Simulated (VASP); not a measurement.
Ga2AsP:

```
Ga P As
1.0
     0.00000   -2.80045   -2.80045
    -2.80045    0.00000   -2.80045
     2.80045    2.80045   -5.60090
Ga P As
2 1 1
Direct
  0.50000 0.50000 0.50000
  0.00000 0.00000 0.00000
  0.87500 0.87500 0.37500
  0.37500 0.37500 0.87500
```

The cell comes from a database or a generator and needn't be the stable form of this composition.

| Quantity | Value |
| --- | --- |
| Program | VASP 6.6.1 |
| Task | relaxation of cell and atoms |
| Functional | PBEsol |
| Potentials or basis | VASP PAW PBE potentials, release 64 (Ga_d, P, As) |
| Cutoff | 600 eV |
| k mesh | 3 × 3 × 3 |
| Occupations | gaussian, width 0.02 eV |
| Spin | no spin polarisation |

At the start: pressure -1.3 GPa; volume 21.96 Å³/atom.

Q: How do energy, volume and symmetry change on relaxing?

A: Over 7 steps the energy falls by 12.5 meV/atom and the volume is 21.56 Å³/atom (-1.9 %); space group R3m (No. 160, to 0.05 Å).

The path:
| step | energy change (eV) | largest force (eV/Å) | pressure (GPa) | volume (Å³) |
| --- | --- | --- | --- | --- |
| 1 | 0.0000 | 0.6455 | -1.26 | 87.85 |
| 2 | -0.0410 | 0.4252 | 0.57 | 85.66 |
| 3 | -0.0411 | 0.4223 | 0.63 | 85.61 |
| 4 | -0.0496 | 0.0711 | 0.02 | 86.19 |
| 5 | -0.0496 | 0.0667 | 0.00 | 86.21 |
| 6 | -0.0498 | 0.0218 | -0.02 | 86.22 |
| 7 | -0.0499 | 0.0057 | -0.02 | 86.22 |

Final structure:
```
CELL_PARAMETERS angstrom
0.00000 -2.80573 -2.80573
-2.80573 0.00000 -2.80573
2.71574 2.71574 -5.52146
ATOMIC_POSITIONS crystal
Ga 0.50287 0.50287 0.49138
Ga 0.99789 0.99789 0.00634
P 0.87451 0.87451 0.37646
As 0.37473 0.37473 0.87582
```

Caveat: the k mesh is coarse (spacing up to 0.62 Å⁻¹), so the values aren't converged; the PAW data sets were made with another functional, which shifts forces and pressure a little.

Timing: the PBEsol cell relaxation behind this (4 atoms in its input) took 92 s of wall time on one MPI rank of AMD EPYC 7R13 (Zen 3). The command was `mpirun -np 1 vasp_std > vasp.out`. The host was shared with other jobs, which can slow a run.
